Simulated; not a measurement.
A free-standing MoSi2N4-type monolayer of MoSi2As4 at its r2SCAN geometry, run in a plane-wave code at 3 levels of theory. Note: simulated data, non-magnetic, for a generated structure that need not be the stable one.

The PBE+SOC input:
```yaml
crystal:
  lattice:
    - [3.6010907751, 0.0, 0.0]
    - [-1.8005453876, 3.1186360926, 0.0]
    - [0.0, 0.0, 42.6870202144]
  atoms:
    - { symbol: Mo, position: [0.0, 0.0, 0.3045422223] }
    - { symbol: As, position: [0.3333333333, 0.6666666667, 0.339319656] }
    - { symbol: As, position: [0.3333333333, 0.6666666667, 0.2697647886] }
    - { symbol: Si, position: [0.3333333333, 0.6666666667, 0.3939569211] }
    - { symbol: Si, position: [0.3333333333, 0.6666666667, 0.2151275235] }
    - { symbol: As, position: [0.6666666667, 0.3333333333, 0.4194446056] }
    - { symbol: As, position: [0.6666666667, 0.3333333333, 0.189639839] }
  periodic: [true, true, false]
kpoints:
  mp_grid: { grid: [12, 12, 1] }
  band_path:
    path: [[0.0, 0.0, 0.0], [0.5, 0.0, 0.0], [0.3333333333, 0.3333333333, 0.0]]
    npoints: 1
hamiltonian:
  xc: pbe
scf:
  occupations: { method: fermi_dirac, width: 0.02 }
  n_extra_bands: 10
magnetization:
  noncollinear: true
  spin_orbit: true
output:
  forces: true
  stress: true
  eigenvalues: true
```

Main results, then, where recorded, the levels near the gap in eV from the Fermi energy (columns number the bands from 0), one row a point of the path (Γ, M, K):
```
Crystal: 7 atoms, lattice volume = 479.396 Å³
Symmetry: 12 space group operations + 12 with time reversal
Magnetic group: BNS 187.210 (UNI 1440)
```
```
Basis set: ecut = 420 eV, 9251 PW (Γ)
k-points: 19 of 144 (time reversal used)
SCF 1 converged in 10 iterations: F = -25654.564516 eV  dr2 = 1.52e-8
Free energy (F): -25654.564516 eV
Fermi energy:    -4.506504 eV
--- Forces (eV/Å), atoms counted from 1 ---
  atom   1  Mo      0.00000      0.00000      0.00000
  atom   2  As      0.00000      0.00000      0.03620
  atom   3  As      0.00000      0.00000    -0.03620
  atom   4  Si      0.00000      0.00000    -0.13283
  atom   5  Si      0.00000      0.00000      0.13283
  atom   6  As      0.00000      0.00000      0.34870
  atom   7  As      0.00000      0.00000    -0.34870
--- 2D stress c σ (N/m, compression-positive) ---
        2.181320       0.000000       0.000000
        0.000000       2.181320       0.000000
        0.000000       0.000000       0.000000
  P = ½ c Tr σ = 2.1813 N/m
```
```tsv
band_72	band_73	band_74	band_75	band_76	band_77	band_78	band_79	band_80	band_81	band_82	band_83	band_84	band_85	band_86	band_87
-1.202	-1.202	-1.186	-1.186	-1.056	-1.056	-1.005	-1.005	-0.512	-0.512	2.067	2.067	2.067	2.067	2.240	2.240
-2.698	-2.698	-2.544	-2.544	-1.588	-1.588	-1.202	-1.202	-0.983	-0.983	0.970	0.970	1.037	1.037	1.111	1.111
-3.484	-3.475	-2.287	-2.213	-2.207	-2.168	-2.096	-2.091	-0.428	-0.247	0.255	0.271	0.690	0.805	1.702	1.730
```

PBE+SOC gives a direct gap of 0.50 eV at K.

r2SCAN. Against the first input these blocks differ (the band path and keys that only write files left aside):
```yaml
hamiltonian:
  xc: r2scan
scf:
  occupations: { method: fixed }
  n_extra_bands: 5
```
(magnetization left out)

```
Basis set: ecut = 500 eV, 12323 PW (Γ)
k-points: 19 of 144 (time reversal used)
SCF 1 converged in 9 iterations: F = -25705.095055 eV  dr2 = 5.80e-8
Free energy (F): -25705.095055 eV
Fermi energy:    -5.038100 eV
--- Forces (eV/Å), atoms counted from 1 ---
  atom   1  Mo      0.00000      0.00000      0.00000
  atom   2  As      0.00000      0.00000      0.00049
  atom   3  As      0.00000      0.00000    -0.00049
  atom   4  Si      0.00000      0.00000    -0.00123
  atom   5  Si      0.00000      0.00000      0.00123
  atom   6  As      0.00000      0.00000      0.00008
  atom   7  As      0.00000      0.00000    -0.00008
--- 2D stress c σ (N/m, compression-positive) ---
       -0.003609       0.000000       0.000000
        0.000000      -0.003609       0.000000
        0.000000       0.000000       0.000000
  P = ½ c Tr σ = -0.0036 N/m
```
```tsv
band_36	band_37	band_38	band_39	band_40	band_41	band_42	band_43
-0.899	-0.899	-0.840	-0.840	-0.203	2.767	2.767	2.855
-2.463	-2.364	-1.362	-0.887	-0.788	1.423	1.566	1.645
-3.351	-2.038	-2.005	-1.866	0.000	0.668	1.259	2.287
```

With r2SCAN the gap is 0.67 eV and direct, at K. The mean stress is close to zero (0.00 N/m).

Question: In the first input these blocks are replaced (the band path and keys that only write files left aside):
```yaml
kpoints:
  mp_grid: { grid: [6, 6, 1] }
hamiltonian:
  xc: pbe0
scf:
  occupations: { method: fixed }
  n_extra_bands: 5
```
(magnetization left out)
What comes out?

Answer:
```
Basis set: ecut = 420 eV, 9251 PW (Γ)
k-points: 7 of 36 (time reversal used)
SCF 1 stopped early in 7 iterations: F = -25652.851855 eV  dr2 = 1.67e-5
SCF 2 stopped early in 11 iterations: F = -25660.295135 eV  dr2 = 1.12e-6
hybrid outer 1: dexx = +4.417e-2 eV, tail = 2.69e-4 eV
SCF 3 converged in 6 iterations: F = -25660.296101 eV  dr2 = 4.39e-9
hybrid outer 2: dexx = +4.390e-6 eV, tail = 1.23e-7 eV, Δε = 3.33e-3 eV, ΔF = 5.40e-3 eV/Å
SCF 4 converged in 4 iterations: F = -25660.296101 eV  dr2 = 1.71e-10
hybrid outer 3: dexx = +2.046e-9 eV, tail = 4.39e-10 eV, Δε = 1.07e-4 eV, ΔF = 9.78e-5 eV/Å
Free energy (F): -25660.296101 eV
Fermi energy:    -5.444355 eV
--- Forces (eV/Å), atoms counted from 1 ---
  atom   1  Mo      0.00000      0.00000      0.00000
  atom   2  As      0.00000      0.00000    -0.17203
  atom   3  As      0.00000      0.00000      0.17203
  atom   4  Si      0.00000      0.00000    -0.00841
  atom   5  Si      0.00000      0.00000      0.00841
  atom   6  As      0.00000      0.00000    -0.02801
  atom   7  As      0.00000      0.00000      0.02801
--- 2D stress c σ (N/m, compression-positive) ---
       -1.907664       0.000000       0.000000
        0.000000      -1.907664       0.000000
        0.000000       0.000000       0.000000
  P = ½ c Tr σ = -1.9077 N/m
```
```tsv
band_36	band_37	band_38	band_39	band_40	band_41	band_42	band_43
-1.065	-1.065	-0.995	-0.995	-0.390	3.743	3.744	3.869
-2.773	-2.655	-1.553	-1.103	-0.924	2.403	2.529	2.555
-3.674	-2.307	-2.256	-2.120	0.000	1.438	2.226	3.339
```
The PBE0 gap is direct at K: 1.44 eV. The mean in-plane stress at these positions is -1.9 N/m, compression counted positive. The stress of a hybrid is loosely converged here.

The hybrids run on coarser meshes, which limits their stresses and small splittings of levels.

Totals of different functionals, or with and without spin-orbit coupling, can't be compared.

Only the levels marked +SOC include spin-orbit coupling.

The meshes of the hybrids are coarse, so their gaps aren't converged to the digits shown.

Run times: 6 timed runs behind this (inputs of 7 atoms) took 21 s to 11 min of wall time each (median 85 s), on 4 threads of Arm Neoverse V2. Of these: PBE band structure, 21 s; r2SCAN single point, 28 s; PBE relaxation, 77 s; r2SCAN relaxation, 92 s; PBE0 single point, 11 min. Launch command: `dft run input.yaml --threads 4 --pin off --max-ram 5529MiB --backend cpu --events-out ev --progress --plain --runs-dir out`. Each time covers all that its run computed. The hosts were shared, so the times are rough. The program was a development build.
